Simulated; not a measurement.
# armchair BAs nanoribbon (N = 4, H edges): bands under strain, part 2 of 3

Aim: is the armchair BAs nanoribbon (N = 4, H edges) a metal or a semiconductor?

DFT PBE, plane waves, PAW; relaxation of a wire's period (the session's first sound run).

So far, band gap (eV): step 3 (the perfect wire) 1.62.

## (4) Strain along the wire, period over the relaxed period 0.96, k-mesh 1×1×11

This step: DFT PBE, plane waves, PAW; relaxation at a fixed period.

The period is set to 0.96 times the relaxed one and the atoms relax within it: strain changes bond lengths and angles, which shifts the bands against each other. Against the first PBE run of this kind, the mesh along the wire has 11 points against 14.

The cell differs from the one that the last finished run ended in (c 5.890 → 5.655 Å).

input.yaml

```yaml
crystal:
  lattice:
    - [14.69, 0.0, 0.0]
    - [0.0, 7.0, 0.0]
    - [0.0, 0.0, 5.6547990283]
  atoms:
    - { symbol: B, position: [0.326526541, 0.5, 0.002103256] }
    - { symbol: B, position: [0.556657162, 0.5, 0.00467966] }
    - { symbol: As, position: [0.332404948, 0.5, 0.325441699] }
    - { symbol: As, position: [0.558130241, 0.5, 0.337938618] }
    - { symbol: H, position: [0.744858155, 0.5, 0.40530939] }
    - { symbol: H, position: [0.244156562, 0.5, 0.45428928] }
    - { symbol: B, position: [0.44336364, 0.5, 0.50467966] }
    - { symbol: B, position: [0.673494261, 0.5, 0.502103256] }
    - { symbol: As, position: [0.441890562, 0.5, 0.837938618] }
    - { symbol: As, position: [0.667615854, 0.5, 0.825441699] }
    - { symbol: H, position: [0.255162647, 0.5, 0.90530939] }
    - { symbol: H, position: [0.75586424, 0.5, 0.95428928] }
kpoints:
  mp_grid: { grid: [1, 1, 11] }
  band_path: { path: ["Γ", Z], npoints: 90 }
scf:
  occupations: { method: fermi_dirac, width: 0.05 }
hamiltonian:
  xc: pbe
relax:
  max_steps: 40
  f_tol: 0.02
output:
  stress: true
```

Started as:

```sh
$ dft run input.yaml --threads 4 --pin off --max-ram 16384MiB --backend cpu --events-out ev --progress --plain --runs-dir out
```

Numbers of over 12 decimals in the logs are rounded to 6 here.

Log:

```text
Warning: output.stress: scf.convergence.dr2_threshold = 1e-7 eV (the SCF's general default) is looser than the 1.2e-9 eV advised for a printed stress (1e-10 eV for each atom of the cell: 12). What an SCF threshold leaves in a stress goes as its square root, and in the free energy as the threshold itself, and one threshold admits the most on a small cell: [figures from the program's tests cut] Every solve of this run  [...]
[...]
Crystal: 12 atoms, lattice volume = 581.483 Å³
Basis set: ecut = 420 eV, 11357 PW (Γ), exchange–correlation on 200×96×80 points (8 copies of the dense FFT grid, shifted against one another)
Bands: 50, of which v1, the nominal top of the filled ones, is band 38 counted from 1 (37 counted from 0)
Symmetry: 4 space group operations
[...]
k-points: 6 of 11 (time reversal used)
[...]
SCF iter   1: F=—  HF=-20107.675776 eV  |F-HF|=—  |Δ(HF+E_count)|=         —  Δρ=1.65e-3  dr2=5.16e-2  ethr=1.77e-3  ⟨swp⟩=7.0  Hψ=1310  notcnv=0  defer=8
[...]
SCF iter   6: F=-20107.689476 eV  HF=-20107.689472 eV  |F-HF|=4.05e-6  |Δ(HF+E_count)|=   1.03e-5  Δρ=1.34e-5  dr2=9.73e-7  ethr=1.32e-8  ⟨swp⟩=5.0  Hψ=918  notcnv=0
SCF 1 converged in 6 iterations: F = -20107.689476 eV  dr2 = 9.73e-7
[...]
relax step   1: F+E_penalty+E_count = -20107.68947638 eV  Δ(F+E_penalty+E_count) = +0.000e0 eV  max|allowed force component| = 1.022e0 eV/Å  Δτ_max = 0.0000 Å  (6 SCF iters, dr2 threshold 1.00e-5 eV, accepted)
[...]
SCF iter   5: F=-20107.814415 eV  HF=-20107.814421 eV  |F-HF|=5.55e-6  |Δ(HF+E_count)|=   5.10e-5  Δρ=4.59e-5  dr2=1.77e-5  ethr=8.59e-8  ⟨swp⟩=3.5  Hψ=1080  notcnv=0
SCF 2 converged in 5 iterations: F = -20107.814415 eV  dr2 = 1.77e-5
relax step   2: F+E_penalty+E_count = -20107.81441515 eV  Δ(F+E_penalty+E_count) = -1.249e-1 eV  max|allowed force component| = 4.093e-1 eV/Å  Δτ_max = 0.0716 Å  (5 SCF iters, dr2 threshold 6.53e-5 eV, accepted)
SCF iter   1: F=—  HF=-20107.846437 eV  |F-HF|=—  |Δ(HF+E_count)|=         —  Δρ=2.64e-3  dr2=3.47e-2  ethr=5.29e-4  ⟨swp⟩=4.3  Hψ=645  notcnv=0  defer=32
[...]
SCF iter   5: F=-20107.838900 eV  HF=-20107.838902 eV  |F-HF|=1.28e-6  |Δ(HF+E_count)|=   2.04e-5  Δρ=3.12e-5  dr2=7.32e-6  ethr=1.38e-8  ⟨swp⟩=4.0  Hψ=1149  notcnv=0
SCF 3 converged in 5 iterations: F = -20107.838900 eV  dr2 = 7.32e-6
[...]
relax step   3: F+E_penalty+E_count = -20107.83890041 eV  Δ(F+E_penalty+E_count) = -2.449e-2 eV  max|allowed force component| = 3.923e-2 eV/Å  Δτ_max = 0.0510 Å  (5 SCF iters, dr2 threshold 1.05e-5 eV, accepted)
SCF iter   1: F=—  HF=-20107.839207 eV  |F-HF|=—  |Δ(HF+E_count)|=         —  Δρ=1.94e-4  dr2=1.59e-4  ethr=2.56e-6  ⟨swp⟩=2.0  Hψ=544  notcnv=0  defer=32
[...]
SCF iter   5: F=-20107.839100 eV  HF=-20107.839100 eV  |F-HF|=2.97e-9  |Δ(HF+E_count)|=   8.83e-9  Δρ=1.84e-6  dr2=1.71e-8  ethr=1.32e-10  ⟨swp⟩=5.0  Hψ=932  notcnv=0
SCF 4 converged in 5 iterations: F = -20107.839100 eV  dr2 = 1.71e-8
[...]
relax step   4: F+E_penalty+E_count = -20107.83910024 eV  Δ(F+E_penalty+E_count) = -1.998e-4 eV  max|allowed force component| = 7.697e-3 eV/Å  Δτ_max = 0.0035 Å  (5 SCF iters, accepted)
[...]
the band table was solved once a step of the walk had ended and its energy, with any forces and stress, was formed, with the checks that follow a solve (1699 applications of the Hamiltonian). They found nothing against the state; the energy, forces and stress were not computed again (output.eigenvalues in the input reference)
[...]
SCF converged after 5 iterations
Free energy (F): -20107.839100 eV
[...]
Internal energy: -20107.839100 eV  (E = F + TS)
E sigma→0 (E₀):  -20107.839100 eV
Entropy (-TS):   -0.000000 eV (-0.000 meV/atom)
Fermi energy:    -1.065431 eV
[...]
--- Forces (eV/Å), atoms counted from 1 ---
  atom   1  B     -0.00574678     0.00000000    -0.00769686
  atom   2  B     -0.00206512     0.00000000     0.00331684
  atom   3  As     0.00150337     0.00000000    -0.00100493
  atom   4  As    -0.00136776     0.00000000     0.00233479
  atom   5  H     -0.00598686     0.00000000     0.00260639
  atom   6  H      0.00378680     0.00000000     0.00044377
  atom   7  B      0.00206512     0.00000000     0.00331684
  atom   8  B      0.00574678     0.00000000    -0.00769686
  atom   9  As     0.00136776     0.00000000     0.00233479
  atom  10  As    -0.00150337     0.00000000    -0.00100493
  atom  11  H      0.00598686     0.00000000     0.00260639
  atom  12  H     -0.00378680     0.00000000     0.00044377
  max |Σ_I F_I| component: 3.66e-9 eV/Å
--- Stress (GPa, compression-positive) ---
       -0.016157       0.000000       0.000000
        0.000000       0.307016       0.000000
        0.000000       0.000000       2.183320
  P = ⅓ Tr σ = 0.8247 GPa (8.247 kbar)
--- Band table (eV; the first three rows and the last of 6) ---
  k-point 0: bands = [... 34 lower, -3.7625, -3.7039, -2.0126, -1.8935, -0.2355, -0.1011, 1.4157, 1.7782, ... 8 higher]
  k-point 1: bands = [... 34 lower, -3.7352, -3.7349, -2.0930, -2.0545, -0.0917, -0.0157, 1.4390, 1.7948, ... 8 higher]
  k-point 2: bands = [... 34 lower, -3.8676, -3.6549, -2.5136, -2.1776, -0.0507, 0.4621, 1.4986, 1.7632, ... 8 higher]
  k-point 5: bands = [... 34 lower, -4.2143, -3.8623, -3.0992, -2.8581, 0.4399, 0.7243, 1.5318, 1.6625, ... 8 higher]
--- Relaxed structure (4 steps of the walk, 4 accepted, 0 SCFs on fresh bases) ---
  F+E_penalty+E_count = -20107.83910024 eV   max|allowed force component| = 7.697e-3 eV/Å
  atoms:
    - { symbol: B, position: [0.322862, 0.5, -0.0037189] }
    - { symbol: B, position: [0.557371, 0.5, 0.00106927] }
    - { symbol: As, position: [0.328929, 0.5, 0.329445] }
    - { symbol: As, position: [0.558981, 0.5, 0.341228] }
    - { symbol: H, position: [0.746420, 0.5, 0.386493] }
    - { symbol: H, position: [0.243617, 0.5, 0.475246] }
    - { symbol: B, position: [0.442650, 0.5, 0.501069] }
    - { symbol: B, position: [0.677159, 0.5, 0.496281] }
    - { symbol: As, position: [0.441040, 0.5, 0.841228] }
    - { symbol: As, position: [0.671092, 0.5, 0.829445] }
    - { symbol: H, position: [0.253601, 0.5, 0.886493] }
    - { symbol: H, position: [0.756404, 0.5, 0.975246] }
```

Run time: 51 s. Hardware: 4 threads of Arm Neoverse V1, shared host; peak memory 1.8 GiB; 3.3 min of CPU time.

Relaxation path:

| step | energy less that of the first step (eV) | largest force component (eV/Å) |
| --- | --- | --- |
| 1 | 0.0000 | 1.0220 |
| 2 | -0.1249 | 0.4093 |
| 3 | -0.1494 | 0.0392 |
| 4 | -0.1496 | 0.0077 |

The run keeps the 4 symmetry operations that it works with, so distortions that break them were not tested.

The atoms that moved most (Å):

| atom | dx | dy | dz | length |
| --- | --- | --- | --- | --- |
| H12 | 0.008 | 0.000 | 0.119 | 0.119 |
| H6 | -0.008 | 0.000 | 0.119 | 0.119 |
| H5 | 0.023 | 0.000 | -0.106 | 0.109 |
| H11 | -0.023 | 0.000 | -0.106 | 0.109 |
| B8 | 0.054 | 0.000 | -0.033 | 0.063 |
| B1 | -0.054 | 0.000 | -0.033 | 0.063 |
| As10 | 0.051 | 0.000 | 0.023 | 0.056 |
| As3 | -0.051 | 0.000 | 0.023 | 0.056 |

Final coordinates:

```xyz
12
Lattice="14.6900 0.0000 0.0000 0.0000 7.0000 0.0000 0.0000 0.0000 5.6548" Properties=species:S:1:pos:R:3
B     4.7428    3.5000   -0.0210
B     8.1878    3.5000    0.0060
As    4.8320    3.5000    1.8629
As    8.2114    3.5000    1.9296
H    10.9649    3.5000    2.1855
H     3.5787    3.5000    2.6874
B     6.5025    3.5000    2.8334
B     9.9475    3.5000    2.8064
As    6.4789    3.5000    4.7570
As    9.8583    3.5000    4.6903
H     3.7254    3.5000    5.0129
H    11.1116    3.5000    5.5148
```

Numbers from this step:

```yaml
band_gap: 1.658 eV
```

Electronic bands along the path, in eV, zero at the Fermi level:

| point | band 35 | band 36 | band 37 | band 38 | band 39 | band 40 | band 41 | band 42 |
| --- | --- | --- | --- | --- | --- | --- | --- | --- |
| Γ | -2.70 | -2.64 | -0.95 | -0.83 | 0.83 | 0.96 | 2.48 | 2.84 |
| halfway | -3.01 | -2.50 | -1.79 | -1.25 | 1.08 | 1.93 | 2.61 | 2.61 |
| Z | -2.98 | -2.98 | -1.92 | -1.92 | 1.64 | 1.64 | 2.65 | 2.65 |

The gap is 1.66 eV, against 1.62 eV under PBE at the relaxed period.

## (5) At a strained period, period over the relaxed period 0.98, k-mesh 1×1×11

The period is set to 0.98 times the relaxed one and the atoms relax within it: strain changes bond lengths and angles, which shifts the bands against each other. Against the first PBE run of this kind, the mesh along the wire has 11 points against 14.

The cell differs from the one that the last finished run ended in (c 5.655 → 5.773 Å).

Changes to input.yaml since step 4:

```diff
@@ -4,3 +4,3 @@
     - [0.0, 7.0, 0.0]
-    - [0.0, 0.0, 5.6547990283]
+    - [0.0, 0.0, 5.7726073414]
   atoms:
```

Log:

```text
[...]
Crystal: 12 atoms, lattice volume = 593.597 Å³
Basis set: ecut = 420 eV, 11605 PW (Γ), exchange–correlation on 200×96×80 points (8 copies of the dense FFT grid, shifted against one another)
Bands: 50, of which v1, the nominal top of the filled ones, is band 38 counted from 1 (37 counted from 0)
Symmetry: 4 space group operations
[...]
- { symbol: As, position: [0.558518, 0.5, 0.339534] }
    - { symbol: H, position: [0.745625, 0.5, 0.395649] }
    - { symbol: H, position: [0.244048, 0.5, 0.464977] }
    - { symbol: B, position: [0.443064, 0.5, 0.503159] }
    - { symbol: B, position: [0.675315, 0.5, 0.499122] }
    - { symbol: As, position: [0.441503, 0.5, 0.839534] }
    - { symbol: As, position: [0.669242, 0.5, 0.827321] }
    - { symbol: H, position: [0.254396, 0.5, 0.895649] }
    - { symbol: H, position: [0.755973, 0.5, 0.964977] }
[key lines of the parts left out:]
SCF converged after 4 iterations
Free energy (F): -20107.960278 eV
Fermi energy:    -1.178962 eV
P = ⅓ Tr σ = 0.4525 GPa (4.525 kbar)
```

Wall time 51 s (4 threads); peak memory 1.8 GiB; 3.3 min of CPU time.

The steps of the relaxation:

| step | energy less that of the first step (eV) | largest force component (eV/Å) |
| --- | --- | --- |
| 1 | 0.0000 | 0.4449 |
| 2 | -0.0297 | 0.1748 |
| 3 | -0.0350 | 0.0148 |
| 4 | -0.0350 | 0.0151 |

Forces are held to the 4 operations that the run works with; a distortion that breaks them can't arise in this run.

The atoms that moved most (Å):

| atom | dx | dy | dz | length |
| --- | --- | --- | --- | --- |
| H12 | 0.002 | 0.000 | 0.062 | 0.062 |
| H6 | -0.002 | 0.000 | 0.062 | 0.062 |
| H5 | 0.011 | 0.000 | -0.056 | 0.057 |
| H11 | -0.011 | 0.000 | -0.056 | 0.057 |
| B8 | 0.027 | 0.000 | -0.017 | 0.032 |
| B1 | -0.027 | 0.000 | -0.017 | 0.032 |
| As10 | 0.024 | 0.000 | 0.011 | 0.026 |
| As3 | -0.024 | 0.000 | 0.011 | 0.026 |

The relaxed structure:

```xyz
12
Lattice="14.6900 0.0000 0.0000 0.0000 7.0000 0.0000 0.0000 0.0000 5.7726" Properties=species:S:1:pos:R:3
B     4.7699    3.5000   -0.0051
B     8.1817    3.5000    0.0182
As    4.8591    3.5000    1.8895
As    8.2046    3.5000    1.9600
H    10.9532    3.5000    2.2839
H     3.5851    3.5000    2.6841
B     6.5086    3.5000    2.9045
B     9.9204    3.5000    2.8812
As    6.4857    3.5000    4.8463
As    9.8312    3.5000    4.7758
H     3.7371    3.5000    5.1702
H    11.1052    3.5000    5.5704
```

The gap is 1.70 eV, against 1.62 eV under PBE at the relaxed period.

## (6) At a strained period, period over the relaxed period 1.02, k-mesh 1×1×10

The period is set to 1.02 times the relaxed one and the atoms relax within it: strain changes bond lengths and angles, which shifts the bands against each other. Against the first PBE run of this kind, the mesh along the wire has 10 points against 14.

The cell differs from the one that the last finished run ended in (c 5.773 → 6.008 Å).

Changes to input.yaml since step 5:

```diff
@@ -4,3 +4,3 @@
     - [0.0, 7.0, 0.0]
-    - [0.0, 0.0, 5.7726073414]
+    - [0.0, 0.0, 6.0082239676]
   atoms:
@@ -19,3 +19,3 @@
 kpoints:
-  mp_grid: { grid: [1, 1, 11] }
+  mp_grid: { grid: [1, 1, 10] }
   band_path: { path: ["Γ", Z], npoints: 90 }
```

Log:

```text
[...]
Crystal: 12 atoms, lattice volume = 617.826 Å³
Basis set: ecut = 420 eV, 12087 PW (Γ), exchange–correlation on 200×96×90 points (8 copies of the dense FFT grid, shifted against one another)
Bands: 50, of which v1, the nominal top of the filled ones, is band 38 counted from 1 (37 counted from 0)
Symmetry: 4 space group operations
[...]
- { symbol: As, position: [0.557986, 0.5, 0.336490] }
    - { symbol: H, position: [0.744426, 0.5, 0.414734] }
    - { symbol: H, position: [0.244505, 0.5, 0.444597] }
    - { symbol: B, position: [0.443754, 0.5, 0.505675] }
    - { symbol: B, position: [0.671994, 0.5, 0.504801] }
    - { symbol: As, position: [0.442034, 0.5, 0.836490] }
    - { symbol: As, position: [0.666006, 0.5, 0.823465] }
    - { symbol: H, position: [0.255595, 0.5, 0.914734] }
    - { symbol: H, position: [0.755516, 0.5, 0.944597] }
[key lines of the parts left out:]
SCF converged after 2 iterations
Free energy (F): -20107.960467 eV
Fermi energy:    -1.328523 eV
P = ⅓ Tr σ = -0.2401 GPa (-2.401 kbar)
```

Wall time 52 s (4 threads); peak memory 1.9 GiB.

Step by step:

| step | energy less that of the first step (eV) | largest force component (eV/Å) |
| --- | --- | --- |
| 1 | 0.0000 | 0.3178 |
| 2 | -0.0244 | 0.1213 |
| 3 | -0.0277 | 0.0118 |
| 4 | -0.0277 | 0.0117 |

The run keeps the 4 symmetry operations that it works with, so distortions that break them were not tested.

The atoms that moved most (Å):

| atom | dx | dy | dz | length |
| --- | --- | --- | --- | --- |
| H6 | 0.005 | 0.000 | -0.058 | 0.058 |
| H12 | -0.005 | 0.000 | -0.058 | 0.058 |
| H11 | 0.006 | 0.000 | 0.057 | 0.057 |
| H5 | -0.006 | 0.000 | 0.057 | 0.057 |
| B1 | 0.022 | 0.000 | 0.016 | 0.027 |
| B8 | -0.022 | 0.000 | 0.016 | 0.027 |
| As3 | 0.024 | 0.000 | -0.012 | 0.026 |
| As10 | -0.024 | 0.000 | -0.012 | 0.026 |

Final coordinates:

```xyz
12
Lattice="14.6900 0.0000 0.0000 0.0000 7.0000 0.0000 0.0000 0.0000 6.0082" Properties=species:S:1:pos:R:3
B     4.8187    3.5000    0.0288
B     8.1716    3.5000    0.0341
As    4.9067    3.5000    1.9434
As    8.1968    3.5000    2.0217
H    10.9356    3.5000    2.4918
H     3.5918    3.5000    2.6712
B     6.5187    3.5000    3.0382
B     9.8716    3.5000    3.0330
As    6.4935    3.5000    5.0258
As    9.7836    3.5000    4.9476
H     3.7547    3.5000    5.4959
H    11.0985    3.5000    5.6754
```

The gap is 1.56 eV, against 1.62 eV under PBE at the relaxed period.

[end of part 2 of 3]

[Logs are printed without paths, hosts, clocks, repeated set-up lines and the standing remarks that a program may print on its own settings, such as how far it seeks lower states.]

[Hosts, paths, dates, database ids (printed as entryN), source tags and the programs' standing remarks are cut or masked in the printed files.]
